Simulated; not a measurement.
Computed with an electronic-structure code, DFT PBE, scalar-relativistic, plane waves, PAW. All cells share a 420 eV cutoff and Γ-centred k meshes spaced about 0.3 Å⁻¹ or finer (0.25 for metals, 2π included). No spin polarisation.

These are static total energies at zero pressure.

Compare these two cells of HfB5C2, each relaxed at this level.

1.

```
Hf B C
1.0
     1.46004    0.84295    8.37025
    -1.46004    0.84295    8.37025
     0.00000   -1.68591    8.37025
Hf B C
1 5 2
Direct
  0.50000 0.50000 0.50000
  0.30965 0.30965 0.30965
  0.90483 0.90483 0.90483
  0.69035 0.69035 0.69035
  0.09517 0.09517 0.09517
  0.00000 0.00000 0.00000
  0.75671 0.75671 0.75671
  0.24329 0.24329 0.24329
```

2.

```
Hf B C
1.0
    -1.52743    3.22990    3.88379
     1.52743   -3.22990    3.88379
     1.52743    3.22990   -3.88379
Hf B C
1 5 2
Direct
  0.00000 0.00000 0.00000
  0.50000 0.50000 0.00000
  0.05498 0.30229 0.75270
  0.94502 0.69771 0.24730
  0.54959 0.30229 0.24730
  0.45041 0.69771 0.75270
  0.27784 0.50000 0.77784
  0.72216 0.50000 0.22216
```

Question: Which form is favoured at zero pressure, and by what margin per atom?

Answer: They are level within the accuracy (6 meV/atom apart, with cell 1 the lower in these runs). Cell 1 has space group R-3m (No. 166), 7.7 Å³/atom and no gap on its mesh; cell 2 has space group Immm (No. 71), 9.6 Å³/atom and no gap. Counting B or Hf atoms around C (for each partner element, those within 1.25 times its shortest distance or 1.15 times the sum of covalent radii, where it is the nearest in units of that sum or under 1.3), cell 1 has C 7 and cell 2 has C 5. Cell 1 holds B–B nets (shortest 1.79 Å); cell 2 holds B–B chains (shortest 1.73 Å). Even the lower one lies +0.20 eV/atom against the reference forms of the elements (uncorrected), so neither is stable at this level. In cell 1, Hf is surrounded by 6 B at 2.46 Å, 6 C at 2.56 Å and 6 Hf at 2.92 Å; around B on a site of symmetry 3m lie 1 C at 1.67 Å, 3 B at 1.79 Å and 3 B at 2.06 Å; C has 4 B at 1.67–1.69 Å and 3 Hf at 2.56 Å; 2 more sites not described. In cell 2, Hf has 4 C at 2.36 Å, 12 B at 2.71–2.84 Å and 2 Hf at 3.05 Å; B on a site of symmetry mmm is surrounded by 2 C at 1.44 Å; around C lie 1 B at 1.44 Å, 2 B at 1.54 Å and 2 Hf at 2.36 Å; 1 more site not described. Both come from trial cells of a structure search, whose lowest cell (Cm, 8.0 Å³/atom) lies 27 meV/atom below the lower of the two.

For metals, differences of a few meV/atom aren't resolved. Spin–orbit coupling, which can matter for Hf, is left out. With atoms moved at random, cell 2 (by 25 meV/atom) fell into a lower structure. Cell 1 had no clear such test and can be a saddle point. Some candidate types were left out of the draw beforehand, so a known form may be missing.

Timing: 3 of the runs behind this (PBE cell relaxation; inputs of 8 atoms) took 48 to 65 s of wall time each, on one thread of AMD EPYC 9R45 (Zen 5). Launch command: `dft run input.yaml --threads 1 --pin off --max-ram 2560MiB --backend cpu --events-out ev --progress --plain --runs-dir out`. The hosts were shared, so the times are rough. The program was a development build.
